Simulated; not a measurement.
Level of theory: DFT PBE, scalar-relativistic, plane waves, PAW. Settings: cutoff 420 eV, Γ-centred meshes spaced at most about 0.3 Å⁻¹, and about 0.25 Å⁻¹ or finer for metals (2π included), Gaussian smearing. No spin polarisation.

All energies are static (0 K, no zero-point motion).

**Question.** Which of these relaxed structures of GaMo is the lowest in energy?
A.

```
CELL_PARAMETERS angstrom
5.00696 0.00000 0.00000
0.00000 5.00696 0.00000
0.00000 0.00000 5.00696
ATOMIC_POSITIONS crystal
Ga 0.84886 0.65114 0.34886
Ga 0.65114 0.34886 0.84886
Ga 0.34886 0.84886 0.65114
Ga 0.15114 0.15114 0.15114
Mo 0.14193 0.35807 0.64193
Mo 0.35807 0.64193 0.14193
Mo 0.64193 0.14193 0.35807
Mo 0.85807 0.85807 0.85807
```

B.

```
CELL_PARAMETERS angstrom
3.29944 0.00000 0.00000
0.00000 3.29944 0.00000
0.00000 0.00000 5.71538
ATOMIC_POSITIONS crystal
Ga 0.50000 0.00000 0.12203
Ga 0.00000 0.50000 0.87797
Mo 0.50000 0.00000 0.61645
Mo 0.00000 0.50000 0.38355
```

**Answer.** B. The other, A, lies 138 meV/atom higher. Forms: B P4/nmm; A FeSi (B20) type, P2_13. Counting all near atoms (those within 1.25 times the shortest distance at each site; a plus sign parts nearer from farther groups): B has Ga 10+4, Mo 10+4; A has Ga 7+6, Mo 7+6. Both come from invented guesses.

Cells relaxed within their symmetry can be saddle points. Some types were kept out of the candidates beforehand, so the set may lack a known form.
